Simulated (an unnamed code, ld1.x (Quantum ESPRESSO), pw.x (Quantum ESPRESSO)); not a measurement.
# Equation-of-state test of one PAW potential (Mo (Z = 42))

molybdenum, PAW, made with ld1.x (Quantum ESPRESSO) 7.5 (PBEsol, scalar-relativistic). Core [Ar] 3d10 4s2, reference 4p6 4d3 5s0 5p0 (charge +3). Waves: 5s (bound, empty): rcut 2.30, rcutus 2.55 bohr; 5s channel at -1.45 Ry: rcut 2.30, rcutus 2.55 bohr; 4p (bound): rcut 2.15, rcutus 2.40 bohr; 5p (bound, empty): rcut 2.15, rcutus 2.40 bohr; 4d (bound): rcut 1.70, rcutus 2.05 bohr; 4d channel at -1.4 Ry: rcut 1.70, rcutus 2.05 bohr. Local part: all-electron potential smoothed inside 1.60 bohr (lloc = -2). Core correction: Bessel-smoothed model core inside 1.10 bohr. Augmentation charge: PSQ, inside the norm-conserving radii.

Crystal test: fcc Mo in pw.x 7.5, no spin, 14³ k-points, Fermi–Dirac smearing 0.01 Ry, cutoffs 50/400 Ry. The reference is all-electron LAPW (unnamed code) with the same functional, mesh and smearing; V0 and B0 come from Birch–Murnaghan fits to the pressures at five volumes. Errors are pseudo minus all-electron; Δ is the rms difference of the E(V) curves that follow from these fits, minima aligned, over ±6 % about the mean V0. Mesh and smearing are coarse, so the numbers serve the comparison and aren't converged zero-temperature values; the lattice is a test structure that the element need not adopt.

All-electron: a0 = 3.963 Å (V0 = 15.56 Å³/atom), B0 = 253.7 GPa.

How far does the potential miss the all-electron equation of state?

mean pressure error (GPa): +81.44. The pressure does not cross zero within the volumes sampled, so no fit is given. This is a poor potential for the solid. Note: ghost state, extra bound levels that the all-electron valence spectrum of the same l lacks: s at -39.9 eV. A true bound ghost makes a file unfit for plane-wave use. Atomic configuration tests: test run stopped at test 1 of 7 (negative rho).

| V (Å³/atom) | P all-electron (GPa) | P pseudo (GPa) |
| --- | --- | --- |
| 14.770 | 14.63 | 96.81 |
| 15.158 | 6.95 | 89.01 |
| 15.547 | 0.18 | 81.88 |
| 15.936 | -5.80 | 75.21 |
| 16.324 | -11.08 | 69.18 |

At the middle volume, how do free energy and pressure move when the wave cutoff is lowered (ecutrho held at 400 Ry)?

```json
{"cutoff (Ry)": "22", "shift of F (meV/atom)": "+3178.6", "shift of P (GPa)": "-108.88"}
{"cutoff (Ry)": "30", "shift of F (meV/atom)": "+248.7", "shift of P (GPa)": "-12.10"}
{"cutoff (Ry)": "40", "shift of F (meV/atom)": "+19.2", "shift of P (GPa)": "+0.31"}
```

Input at the middle volume:

```
&control
  calculation='scf', prefix='x', pseudo_dir='./', outdir='./tmp', tstress=.true., disk_io='low'
/
&system
  ibrav=0, nat=1, ntyp=1, ecutwfc=50, ecutrho=400, nbnd=14,
  occupations='smearing', smearing='fd', degauss=0.01
/
&electrons
  conv_thr=1e-09, mixing_beta=0.4, electron_maxstep=70
/
ATOMIC_SPECIES
Mo 1.0 Mo.UPF
CELL_PARAMETERS angstrom
  0.00000000 1.98094401 1.98094401
  1.98094401 0.00000000 1.98094401
  1.98094401 1.98094401 0.00000000
ATOMIC_POSITIONS crystal
Mo 0.0000 0.0000 0.0000
K_POINTS automatic
14 14 14 0 0 0
```

```bash
pw.x < Mo.scf.in > Mo.scf.out
```

Lines of the output:

```
Message from routine setup:
     using ibrav=0 with symmetry is DISCOURAGED, use correct ibrav instead
     lattice parameter (alat)  =       5.2940  a.u.
     unit-cell volume          =     104.9164 (a.u.)^3
     number of electrons       =        12.00
     number of Kohn-Sham states=           14
     kinetic-energy cutoff     =      50.0000  Ry
     charge density cutoff     =     400.0000  Ry
     scf convergence threshold =      1.0E-09
     Exchange-correlation= SLA  PW   PSX  PSC
     number of k points=   104  Fermi-Dirac smearing, width (Ry)=  0.0100
     iteration #  1     ecut=    50.00 Ry     beta= 0.40
     total energy              =    -320.16290269 Ry
     estimated scf accuracy    <       6.42589117 Ry
     iteration #  2     ecut=    50.00 Ry     beta= 0.40
     total energy              =    -320.96118802 Ry
     estimated scf accuracy    <       0.11547261 Ry
     iteration #  3     ecut=    50.00 Ry     beta= 0.40
     total energy              =    -321.32702926 Ry
     estimated scf accuracy    <       0.08681891 Ry
     iteration #  4     ecut=    50.00 Ry     beta= 0.40
     total energy              =    -321.01038207 Ry
     estimated scf accuracy    <       1.14457501 Ry
     iteration #  5     ecut=    50.00 Ry     beta= 0.40
     total energy              =    -321.55028731 Ry
     estimated scf accuracy    <       0.02513847 Ry
     iteration #  6     ecut=    50.00 Ry     beta= 0.40
     total energy              =    -321.61241188 Ry
     estimated scf accuracy    <       0.00970487 Ry
     iteration #  7     ecut=    50.00 Ry     beta= 0.40
     total energy              =    -321.62581261 Ry
     estimated scf accuracy    <       0.01200535 Ry
     iteration #  8     ecut=    50.00 Ry     beta= 0.40
     total energy              =    -321.63227520 Ry
     estimated scf accuracy    <       0.00114755 Ry
     iteration #  9     ecut=    50.00 Ry     beta= 0.40
     total energy              =    -321.63284593 Ry
     estimated scf accuracy    <       0.00040804 Ry
     iteration # 10     ecut=    50.00 Ry     beta= 0.40
     total energy              =    -321.63289442 Ry
     estimated scf accuracy    <       0.00004183 Ry
     iteration # 11     ecut=    50.00 Ry     beta= 0.40
     total energy              =    -321.63289231 Ry
     estimated scf accuracy    <       0.00000048 Ry
     iteration # 12     ecut=    50.00 Ry     beta= 0.40
     c_bands:  1 eigenvalues not converged
     total energy              =    -321.63290818 Ry
     estimated scf accuracy    <       0.00000119 Ry
     iteration # 13     ecut=    50.00 Ry     beta= 0.40
     total energy              =    -321.63291030 Ry
     estimated scf accuracy    <       0.00000228 Ry
     iteration # 14     ecut=    50.00 Ry     beta= 0.40
     total energy              =    -321.63290935 Ry
     estimated scf accuracy    <       0.00000135 Ry
     iteration # 15     ecut=    50.00 Ry     beta= 0.40
     total energy              =    -321.63290988 Ry
     estimated scf accuracy    <       0.00000037 Ry
     iteration # 16     ecut=    50.00 Ry     beta= 0.40
     total energy              =    -321.63290991 Ry
     estimated scf accuracy    <       0.00000002 Ry
     iteration # 17     ecut=    50.00 Ry     beta= 0.40
     the Fermi energy is    21.4128 ev
!    total energy              =    -321.63290992 Ry
     estimated scf accuracy    <          6.5E-10 Ry
     smearing contrib. (-TS)   =      -0.00401078 Ry
     The total energy is F=E-TS. E is the sum of the following terms:
     one-electron contribution =      -4.83353481 Ry
     hartree contribution      =      13.68121623 Ry
     xc contribution           =     -22.85872683 Ry
     ewald contribution        =     -88.18357556 Ry
     one-center paw contrib.   =    -219.43427817 Ry
     convergence has been achieved in  17 iterations
          total   stress  (Ry/bohr**3)                   (kbar)     P=      818.80
```

The run at the middle volume (104 k-points, 17 iterations) took about 24 s on one core of a shared host (Neoverse-V2, 96 threads, 742 GiB, load 42).
